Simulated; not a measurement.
## What a trial cell of Te3P relaxes into

Level of theory: DFT PBE, scalar-relativistic, plane waves, PAW. Cutoff 420 eV, Γ-centred k mesh, Gaussian smearing, no spin polarisation in the final step.

This is the end of a relaxation of cell and atoms.

```
CELL_PARAMETERS angstrom
5.03213 0.00000 0.00000
-2.51607 4.35796 0.00000
0.00000 0.00000 10.05031
ATOMIC_POSITIONS crystal
Te 0.00000 0.00000 0.25000
Te 0.00000 0.00000 0.75000
Te 0.33333 0.66667 0.53366
Te 0.66667 0.33333 0.03366
Te 0.33333 0.66667 0.96634
Te 0.66667 0.33333 0.46634
P 0.33333 0.66667 0.25000
P 0.66667 0.33333 0.75000
```

Formation energies are uncorrected and refer to the elements' standard structures at the same level.

Q: What space group does it have?

A: P6_3/mmc (No. 194). Conventional cell: a = 5.032 Å, c = 10.050 Å. Te on Wyckoff site b (2 atoms of the primitive cell) has 3 P at 2.91 Å; Te on Wyckoff site f (4 atoms of the primitive cell) is coordinated by 1 P at 2.85 Å and 3 Te at 2.98 Å; P is coordinated by 5 Te at 2.85–2.91 Å and 6 Te at 3.63 Å.

Q: What is its formation energy per atom?

A: 0.38 eV/atom.

Q: Is it a metal?

A: Yes, bands cross the Fermi level on the 12×12×4 mesh.

The final run used a 12×12×4 mesh on its 8-atom cell and 0.10 eV smearing. The k mesh leaves about 4 meV/atom of noise in metals. Spin–orbit coupling is left out. The cell came from a trial start, so Te3P may not exist in this structure.

Cost: 3 runs of about 4.2 core-minutes in all, on Arm Neoverse V2 (shared hosts).